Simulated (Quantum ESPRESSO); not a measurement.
# BP (F-43m): modes at Γ and the response to a field, part 2 of 5

Aim: the zone-centre modes of BP (F-43m).

Quantum ESPRESSO 7.5; DFT PBE, scalar-relativistic, plane waves, GBRV ultrasoft pseudopotentials.

So far. Step 2 (A first look): A gap of 1.3 eV opens on this mesh, so the crystal is taken as an insulator; the start stands at 1.0 GPa. Step 4 (Ground state): The cell stands at 0.022 GPa, close enough for phonons.

### Step 5. Zone-centre response

At q = 0 one unit cell holds all displacements; symmetry groups them into irreducible representations that are solved one by one. The response to a field gives ε∞ and the Born charges, which polar modes need.

The input, ph.in:

```
phonons
 &inputph
    prefix='x',
    outdir='./tmp',
    fildyn='g.dyn',
    tr2_ph=1.0d-18,
    epsil=.true.,
 /
0.000000000000 0.000000000000 0.000000000000
```

The run is started by

```
OMP_NUM_THREADS=1 mpirun -n 4 ph.x -nk 4 -in ph.in > ph.out
```

Output:

```text
[banners, grids, parts of the stress and lines that vanish by symmetry left out]
[banner, memory and clock lines left out]
Program PHONON v.7.5

     ./tmp/x.save/

     IMPORTANT: XC functional enforced from input :
     Exchange-correlation= PBE
                           (   1   4   3   4   0   0   0)
     Any further DFT definition will be discarded
     Please, verify this is what you really want

     G-vector sticks info

     Reading collected, re-writing distributed wavefunctions in ./tmp/

     Number and degeneracy of irreps per q-point
       N         xq(1)         xq(2)         xq(3)   N irreps
       1   0.000000000   0.000000000   0.000000000       2
        3   3

     Calculation of q =    0.0000000   0.0000000   0.0000000

     phonons

     bravais-lattice index     =            0
     lattice parameter (alat)  =       6.0746  a.u.
     unit-cell volume          =     158.5053 (a.u.)^3
     number of atoms/cell      =            2
     number of atomic types    =            2
     kinetic-energy cut-off    =      50.0000  Ry
     charge density cut-off    =     400.0000  Ry
     convergence threshold     =      1.0E-18
     beta                      =       0.7000
     number of iterations used =            4
     Exchange-correlation= PBE
                           (   1   4   3   4   0   0   0)

     celldm(1)=    6.07463  celldm(2)=    0.00000  celldm(3)=    0.00000
     celldm(4)=    0.00000  celldm(5)=    0.00000  celldm(6)=    0.00000

     crystal axes: (cart. coord. in units of alat)
               a(1) = ( -0.7071  0.0000  0.7071 )
               a(2) = (  0.0000  0.7071  0.7071 )
               a(3) = ( -0.7071  0.7071  0.0000 )

     reciprocal axes: (cart. coord. in units 2 pi/alat)
               b(1) = ( -0.7071 -0.7071  0.7071 )
               b(2) = (  0.7071  0.7071  0.7071 )
               b(3) = ( -0.7071  0.7071 -0.7071 )

     Atoms inside the unit cell:

     Cartesian axes

     site n.  atom      mass           positions (alat units)
        1  B      10.8100   tau(    1) = (    0.00000    0.00000    0.00000  )
        2  P      30.9738   tau(    2) = (   -0.35355    0.35355    0.35355  )

     Computing dynamical matrix for
                    q = (   0.0000000   0.0000000   0.0000000 )

     25 Sym.Ops. (with q -> -q+G )

     G cutoff =  373.8862  (  21547 G-vectors)     FFT grid: ( 40, 40, 40)
     G cutoff =  186.9431  (   7631 G-vectors)  smooth grid: ( 27, 27, 27)
     number of k points=    72
                       cart. coord. in units 2pi/alat
        k(    1) = (   0.0000000   0.0000000   0.0000000), wk =   0.0011574
        k(    2) = (  -0.0589256   0.0589256  -0.0589256), wk =   0.0092593
        k(    3) = (  -0.1178511   0.1178511  -0.1178511), wk =   0.0092593
        [... further k-points left out ...]

     PseudoPot. # 1 for B  read from file:
     ./pseudo/B.upf
     Pseudo is Ultrasoft + core correction, Zval =  3.0
     Using radial grid of  781 points,  4 beta functions with:
                l(1) =   0
                l(2) =   0
                l(3) =   1
                l(4) =   1
     Q(r) pseudized with  8 coefficients,  rinner =    1.100   1.100   1.100

     PseudoPot. # 2 for P  read from file:
     ./pseudo/P.upf
     Pseudo is Ultrasoft + core correction, Zval =  5.0
     Using radial grid of  903 points,  6 beta functions with:
                l(1) =   0
                l(2) =   0
                l(3) =   1
                l(4) =   1
                l(5) =   2
                l(6) =   2
     Q(r) pseudized with  8 coefficients,  rinner =    1.300   1.300   1.300
                                                       1.300   1.300

     Mode symmetry, T_d (-43m)  point group:

     Electric field:
     Dielectric constant
     Born effective charges as d Force / d E

     Atomic displacements:
     There are    2 irreducible representations

     Representation     1      3 modes -  To be done

     Representation     2      3 modes -  To be done

     Alpha used in Ewald sum =   2.8000

     Electric Fields Calculation

      iter #   1   av.it.:   6.0
      thresh= 1.000E-02 alpha_mix =  0.700 |ddv_scf|^2 =  7.550E-08

      iter #   2   av.it.:  13.6
      thresh= 2.748E-05 alpha_mix =  0.700 |ddv_scf|^2 =  2.226E-09

      iter #   3   av.it.:  13.0
      thresh= 4.718E-06 alpha_mix =  0.700 |ddv_scf|^2 =  1.808E-10

      iter #   4   av.it.:  12.9
      thresh= 1.345E-06 alpha_mix =  0.700 |ddv_scf|^2 =  7.891E-13

      iter #   5   av.it.:  12.9
      thresh= 8.883E-08 alpha_mix =  0.700 |ddv_scf|^2 =  2.493E-14

      iter #   6   av.it.:  13.1
      thresh= 1.579E-08 alpha_mix =  0.700 |ddv_scf|^2 =  9.643E-17

      iter #   7   av.it.:  13.0
      thresh= 9.820E-10 alpha_mix =  0.700 |ddv_scf|^2 =  3.611E-18

      iter #   8   av.it.:  13.1
      thresh= 1.900E-10 alpha_mix =  0.700 |ddv_scf|^2 =  5.880E-20

     End of electric fields calculation

          Dielectric constant in cartesian axis

          (       9.177317628      -0.000000000      -0.000000000 )
          (      -0.000000000       9.177317628       0.000000000 )
          (      -0.000000000       0.000000000       9.177317628 )

          Effective charges (d Force / dE) in cartesian axis without acoustic sum rule applied (asr)

           atom    1  B     Mean Z*:       -0.49383
      Ex  (       -0.49383        0.00000        0.00000 )
      Ey  (        0.00000       -0.49383       -0.00000 )
      Ez  (        0.00000       -0.00000       -0.49383 )
           atom    2  P     Mean Z*:        0.48999
      Ex  (        0.48999       -0.00000       -0.00000 )
      Ey  (        0.00000        0.48999       -0.00000 )
      Ez  (       -0.00000        0.00000        0.48999 )

          Effective charges Sum: Mean:       -0.00383
             -0.00383        0.00000       -0.00000
              0.00000       -0.00383       -0.00000
             -0.00000       -0.00000       -0.00383

          Effective charges (d Force / dE) in cartesian axis with asr applied:
           atom    1  B     Mean Z*:       -0.49191
      E*x (       -0.49191        0.00000        0.00000 )
      E*y (        0.00000       -0.49191       -0.00000 )
      E*z (        0.00000       -0.00000       -0.49191 )
           atom    2  P     Mean Z*:        0.49191
      E*x (        0.49191       -0.00000       -0.00000 )
      E*y (       -0.00000        0.49191        0.00000 )
      E*z (       -0.00000        0.00000        0.49191 )

     Representation #   1 modes #   1   2   3

     Self-consistent Calculation

      iter #   1   av.it.:   6.7
      thresh= 1.000E-02 alpha_mix =  0.700 |ddv_scf|^2 =  3.173E-08

      iter #   2   av.it.:  13.9
      thresh= 1.781E-05 alpha_mix =  0.700 |ddv_scf|^2 =  1.525E-09

      iter #   3   av.it.:  13.3
      thresh= 3.906E-06 alpha_mix =  0.700 |ddv_scf|^2 =  9.151E-11

      iter #   4   av.it.:  13.3
      thresh= 9.566E-07 alpha_mix =  0.700 |ddv_scf|^2 =  1.080E-13

      iter #   5   av.it.:  13.6
      thresh= 3.286E-08 alpha_mix =  0.700 |ddv_scf|^2 =  7.306E-15

      iter #   6   av.it.:  13.7
      thresh= 8.547E-09 alpha_mix =  0.700 |ddv_scf|^2 =  3.198E-17

[...]
End of self-consistent calculation

     Convergence has been achieved

     Representation #   2 modes #   4   5   6

     Self-consistent Calculation

[...]
iter #   2   av.it.:  13.4
      thresh= 1.892E-05 alpha_mix =  0.700 |ddv_scf|^2 =  1.244E-09

      iter #   3   av.it.:  12.6
      thresh= 3.526E-06 alpha_mix =  0.700 |ddv_scf|^2 =  8.315E-11

      iter #   4   av.it.:  11.7
      thresh= 9.119E-07 alpha_mix =  0.700 |ddv_scf|^2 =  8.370E-14

      iter #   5   av.it.:  13.8
      thresh= 2.893E-08 alpha_mix =  0.700 |ddv_scf|^2 =  6.086E-15

      iter #   6   av.it.:  13.1
      thresh= 7.802E-09 alpha_mix =  0.700 |ddv_scf|^2 =  1.438E-17

      iter #   7   av.it.:  13.7
      thresh= 3.793E-10 alpha_mix =  0.700 |ddv_scf|^2 =  1.059E-18

      iter #   8   av.it.:  13.9
      thresh= 1.029E-10 alpha_mix =  0.700 |ddv_scf|^2 =  1.043E-20

     End of self-consistent calculation

     Convergence has been achieved

     Number of q in the star =    1
     List of q in the star:
          1   0.000000000   0.000000000   0.000000000

          Dielectric constant in cartesian axis

          (       9.177317628      -0.000000000      -0.000000000 )
          (      -0.000000000       9.177317628       0.000000000 )
          (      -0.000000000       0.000000000       9.177317628 )

          Effective charges (d Force / dE) in cartesian axis without acoustic sum rule applied (asr)

           atom    1  B     Mean Z*:       -0.49383
      Ex  (       -0.49383        0.00000        0.00000 )
      Ey  (        0.00000       -0.49383       -0.00000 )
      Ez  (        0.00000       -0.00000       -0.49383 )
           atom    2  P     Mean Z*:        0.48999
      Ex  (        0.48999       -0.00000       -0.00000 )
      Ey  (        0.00000        0.48999       -0.00000 )
      Ez  (       -0.00000        0.00000        0.48999 )

          Effective charges Sum: Mean:       -0.00383
             -0.00383        0.00000       -0.00000
              0.00000       -0.00383       -0.00000
             -0.00000       -0.00000       -0.00383

          Effective charges (d Force / dE) in cartesian axis with asr applied:
           atom    1  B     Mean Z*:       -0.49191
      E*x (       -0.49191        0.00000        0.00000 )
      E*y (        0.00000       -0.49191       -0.00000 )
      E*z (        0.00000       -0.00000       -0.49191 )
           atom    2  P     Mean Z*:        0.49191
      E*x (        0.49191       -0.00000       -0.00000 )
      E*y (       -0.00000        0.49191        0.00000 )
      E*z (       -0.00000        0.00000        0.49191 )

     Diagonalizing the dynamical matrix

     q = (    0.000000000   0.000000000   0.000000000 )

 **************************************************************************
     freq (    1) =       0.042909 [THz] =       1.431299 [cm-1]
     freq (    2) =       0.042909 [THz] =       1.431299 [cm-1]
     freq (    3) =       0.042909 [THz] =       1.431299 [cm-1]
     freq (    4) =      23.986510 [THz] =     800.103838 [cm-1]
     freq (    5) =      23.986510 [THz] =     800.103838 [cm-1]
     freq (    6) =      23.986510 [THz] =     800.103838 [cm-1]
 **************************************************************************

     Mode symmetry, T_d (-43m)  point group:

     freq (   1-   3) =          1.4  [cm-1]   --> T_2  G_15 P_4   I+R
     freq (   4-   6) =        800.1  [cm-1]   --> T_2  G_15 P_4   I+R
```

The job ended after 60 s (4 MPI ranks of Arm Neoverse V1, shared host; 3.9 min of CPU time).

This step gave:

- miss of the charge sum rule: 0.003840 e
- largest acoustic frequency at the zone centre before the sum rule: 1.43 cm⁻¹
- highest optical zone-centre mode (no LO-TO term): 800.1 cm⁻¹
- lowest optical zone-centre mode: 800.1 cm⁻¹
- mean high-frequency dielectric constant: 9.177
- largest Born charge in size (third of the trace): 0.4938 e

Born charge (rows field, columns displacement), before the sum rule (e), principal values of the symmetric part by kind of site:

```
atom  atoms with these values      low   middle     high     mean
  B1                        1  -0.4938  -0.4938  -0.4938  -0.4938
  P2                        1   0.4900   0.4900   0.4900   0.4900
```

In full for B1:

```
-0.4938  0.0000  0.0000
 0.0000 -0.4938  0.0000
 0.0000  0.0000 -0.4938
```

High-frequency dielectric tensor:

```
9.18 0.00 0.00
0.00 9.18 0.00
0.00 0.00 9.18
```

The acoustic modes at Γ come out as far as 1.4 cm⁻¹ from zero, where they should vanish, a small numerical error; the Born charges miss their sum rule by 0.0038 e, which is good.

### Step 6. Modes with the sum rule

A rigid shift of the crystal must cost nothing, but grids and finite bases break this; the acoustic sum rule is imposed before the matrix is diagonalised again. With Born charges the intensities follow, and the static dielectric tensor.

The input, dynmat.in:

```
 &input
    fildyn='g.dyn',
    asr='simple',
    fileig='dynmat.eig',
    lperm=.true.,
 /
```

The run is started by

```
dynmat.x -in dynmat.in > dynmat.out
```

Output:

```text
[banner, memory and clock lines left out]
Program DYNMAT v.7.5

     Reading Dynamical Matrix from file g.dyn
     ...Force constants read
     ...epsilon and Z* read
     A direction for q was not specified:TO-LO splitting will be absent

     Polarizability (A^3 units)
     multiply by 0.268401 for Clausius-Mossotti correction
        15.284389   -0.000000   -0.000000
        -0.000000   15.284389    0.000000
        -0.000000    0.000000   15.284389

     IR activities are in (D/A)^2/amu units

# mode   [cm-1]    [THz]      IR
    1     -0.00   -0.0000    0.0000
    2     -0.00   -0.0000    0.0000
    3      0.00    0.0000    0.0000
    4    800.10   23.9864    0.6967
    5    800.10   23.9864    0.6967
    6    800.10   23.9864    0.6967

Electronic dielectric permittivity tensor (relative, adimensional)
         9.177318   -0.000000   -0.000000
        -0.000000    9.177318    0.000000
        -0.000000    0.000000    9.177318

 ... with zone-center polar mode contributions
         9.276138   -0.000000    0.000000
        -0.000000    9.276138   -0.000000
         0.000000   -0.000000    9.276138
```

Wall time 0.47 s (1 thread).

Read from the output:

- mean static dielectric constant: 9.276

Unit eigenvectors of the mass-weighted matrix after the sum rule; no LO-TO term. The modes at Γ (shares of kinetic energy by element, %):

```
mode  frequency (cm⁻¹)  symmetry  B %  P %
   1               0.0  acoustic   26   74
   2               0.0  acoustic   26   74
   3               0.0  acoustic   26   74
   4             800.1        T2   74   26
   5             800.1        T2   74   26
   6             800.1        T2   74   26
```

Displacements in mode 6 (800.1 cm⁻¹), the largest set to 1:
```
B1   0.00  0.00  1.00
P2   0.00  0.00 -0.35
```

Degenerate modes summed, no LO-TO term. Lines of the infrared spectrum (strongest = 100):

```
position (cm⁻¹)  lines merged  label  IR intensity, relative
            800             3     T2                     100
```

Static dielectric tensor (ions relaxed, fixed cell):

```
9.28 0.00 0.00
0.00 9.28 0.00
0.00 0.00 9.28
```

The rule moves no optical mode by more than 0.1 cm⁻¹.

[end of part 2 of 5]

[Host names and launcher messages were left out of these logs when they were recorded.]

[Logs are printed without paths, hosts, clocks, repeated set-up lines and the standing remarks that a program may print on its own settings, such as how far it seeks lower states.]

[Hosts, paths, dates, database ids (printed as entryN), source tags and the programs' standing remarks are cut or masked in the printed files.]
